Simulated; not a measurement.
# RuPbO3, a known structure type with other elements, at an estimated volume

```yaml
crystal:
  lattice:
    - [3.95012, 0.00000, 0.00000]
    - [0.00000, 3.95012, 0.00000]
    - [0.00000, 0.00000, 3.95012]
  atoms:
    - { symbol: Ru, position: [0.00000, 0.00000, 0.00000] }
    - { symbol: O, position: [0.50000, 0.00000, 0.00000] }
    - { symbol: O, position: [0.00000, 0.50000, 0.00000] }
    - { symbol: O, position: [0.00000, 0.00000, 0.50000] }
    - { symbol: Pb, position: [0.50000, 0.50000, 0.50000] }
```

Level: PBEsol, collinear spin; 420 eV; 6×6×6 Γ-centred mesh; fermi-dirac occupations (width 0.0187 eV); the program, fixed geometry.

Magnetic state (reached from a saved solution, and it need not be the lowest): Ru1 up.

- Contacts: Ru–O at 1.98 Å: least valence density 0.81 e/Å³ and ELF 0.21 there. Pb–O at 2.79 Å: least valence density 0.17 e/Å³ and ELF 0.11 there. Both are smooth PAW fields, read partly inside the augmentation spheres.
- At the Fermi level: It is a metal, with about 2.9 states/eV a cell as the mean within 0.25 eV of the Fermi level, mostly Ru d (59 %) and O p (33 %).
- Charges: Bader charges in e: Ru +1.74, Pb +1.39, O -1.04. In the mean Ru gives up most and O takes most.
- Moments: Ru1 +1.12 μB of spin moment in Bader basins; net size 1.60 μB a cell.

Origin: a known structure type with other elements, at an estimated volume, so it need not be a known compound.

The run behind this (5 atoms in its input) took 47 s of wall time on one thread (processor not recorded). The program was a development build.
